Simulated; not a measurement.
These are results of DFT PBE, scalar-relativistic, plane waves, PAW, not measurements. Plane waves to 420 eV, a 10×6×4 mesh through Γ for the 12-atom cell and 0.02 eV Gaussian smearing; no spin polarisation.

Formation energies are uncorrected and refer to the elements' standard structures at the same level (O₂ as a molecule).

Question: Suggest a trial structure for an orthorhombic semiconductor made of Be, O and Zn, with a gap near 0.9 eV, a formation energy near −1.34 eV/atom and about 10 Å³ per atom, in a cell of 12 atoms. Its symmetry should be Pmmm (No. 47).

Answer: BeZn5O6, space group Pmmm (No. 47). Be is surrounded by 4 O at 1.95 Å and 2 O at 2.15 Å; Zn on a site of symmetry mm2 is surrounded by 6 O at 2.15–2.22 Å; Zn on a second site of symmetry mm2 has 6 O at 2.06–2.15 Å; around O on a site of symmetry mm2 lie 6 Zn at 2.13–2.15 Å; 4 more sites not described.

Space group Pmmm (No. 47). a = 2.950 Å, b = 4.293 Å, c = 9.042 Å, α = 90.00°, β = 90.00°, γ = 90.00°
```
atom  site  symmetry       x       y       z
  Be    1a       mmm  0.0000  0.0000  0.0000
  Zn    2q       mm2  0.0000  0.0000  0.6747
  Zn    2t       mm2  0.5000  0.5000  0.8413
  Zn    1h       mmm  0.5000  0.5000  0.5000
   O    2r       mm2  0.0000  0.5000  0.6696
   O    2s       mm2  0.5000  0.0000  0.8586
   O    1e       mmm  0.0000  0.5000  0.0000
   O    1d       mmm  0.5000  0.0000  0.5000
```

- Volume per atom: 9.54 Å³
- Density: 6.26 g/cm³
- Formation energy: −1.343 eV/atom
- Gap on the 10×6×4 mesh of the 12-atom cell: 0.93 eV

The cell was found from a structure generator's guess, not taken from experiment. The answer needn't be unique; the calculation gave this one.

Kohn–Sham gaps at this level usually fall short of measured ones. Symmetry constrained the relaxation, so the result can be a saddle point.

Wall time of the runs with 12 atoms in the input, where recorded: PBE single point, 26 s; PBE cell relaxation (2 runs), 3.6 to 4.6 min each. They ran on one thread of Intel Xeon at 2.5 GHz (Skylake/Cascade Lake). Launch command: `dft run input.yaml --threads 1 --pin off --max-ram 2560MiB --backend cpu --events-out ev --progress --plain --runs-dir out`. This isn't a like-for-like benchmark. The hosts were shared, and the program was a development build.
